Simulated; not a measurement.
# GaP: the cell at several levels of theory

Aim: relax the published phase of GaP (F-43m) with PBE, r2SCAN, PBEsol, LDA and HSE06 and see how far the functionals disagree on the cell.

Code: an electronic-structure code. PAW datasets, plane waves, zero pressure. Spin-unpolarised throughout; all numbers are computed.

### Step 1. The structure to begin with

Space group F-43m (No. 216), cubic; conventional cell a = 5.451 Å, 20.24 Å³ an atom. Near Ga stand 4 P at 2.36 Å; near P stand 4 Ga at 2.36 Å.

The structure in full:

```cif
data_structure
_symmetry_space_group_name_H-M 'P 1'
_symmetry_Int_Tables_number 1
_cell_length_a 3.8541
_cell_length_b 3.8541
_cell_length_c 3.8541
_cell_angle_alpha 60.000
_cell_angle_beta 60.000
_cell_angle_gamma 60.000
_cell_volume 40.48
loop_
_atom_site_label
_atom_site_type_symbol
_atom_site_fract_x
_atom_site_fract_y
_atom_site_fract_z
_atom_site_occupancy
Ga1 Ga 0.00000 0.00000 0.00000 1
P1 P 0.25000 0.25000 0.25000 1
```

### Step 2. Relaxing with PBE

input.yaml

```yaml
crystal:
  lattice:
    - [0.0, 2.72525, 2.72525]
    - [2.72525, 0.0, 2.72525]
    - [2.72525, 2.72525, 0.0]
  atoms:
    - { symbol: Ga, position: [0.0, 0.0, 0.0] }
    - { symbol: P, position: [0.25, 0.25, 0.25] }
kpoints:
  mp_grid: { grid: [8, 8, 8] }
hamiltonian:
  xc: pbe
scf:
  occupations: { method: fermi_dirac, width: 0.02 }
relax:
  f_tol: 0.005
  cell: {}
output:
  write_density: true
  write_potential: true
  elf: true
  volumetric_format: npy
```

Run with:

```console
$ dft run input.yaml --threads 2 --pin off --max-ram 4608MiB --backend cpu --events-out ev --progress --plain --runs-dir out
```

The runs that follow: r2SCAN: cell and atoms; Relaxation with PBEsol; LDA: cell and atoms; Relaxing with HSE06.

**Question.** What will these runs give? Wanted: for each run, a; volume; space group; SCF geometries.

As calculated:

```
 level  a (Å)  volume (Å³/atom)  space group  SCF geometries
   PBE  5.505            20.854        F-43m               4
r2SCAN  5.451            20.244        F-43m               4
PBEsol  5.439            20.108        F-43m               5
   LDA  5.391            19.590        F-43m               5
 HSE06  5.465            20.408        F-43m               4
```

In words: The first relaxation changed the volume by +3.0 % from the start. The volume runs from LDA (least) to PBE (most), a spread of 6.5 %, or 2.1 % in length if all axes shared it alike. A measured a is 5.4505 Å (298 K; a printed reference work, textbook); the misses are PBE +1.0 %, r2SCAN +0.0 %, PBEsol -0.2 %, LDA -1.1 %, HSE06 +0.3 %. The calculation is for a static lattice, without the thermal expansion and zero-point motion that a deposited cell holds. The meshes differ: PBE 8×8×8, r2SCAN 8×8×8, PBEsol 8×8×8, LDA 8×8×8, HSE06 6×6×6.

**Sources of the measured values.**

From a printed reference work, textbook, for a bulk crystal of GaP at 298 K: lattice constant a 5.4505 ± 0.0002 Å.

Wall time of the runs with 2 atoms in the input: PBE relaxation, 3.4 s; PBEsol relaxation, 3.6 s; LDA relaxation, 3.7 s; r2SCAN relaxation, 6.6 s; HSE06 relaxation, 56 s. They ran on 2 threads of Arm Neoverse V2. Each time covers all that its run computed. The hosts were shared, and the program was a development build.
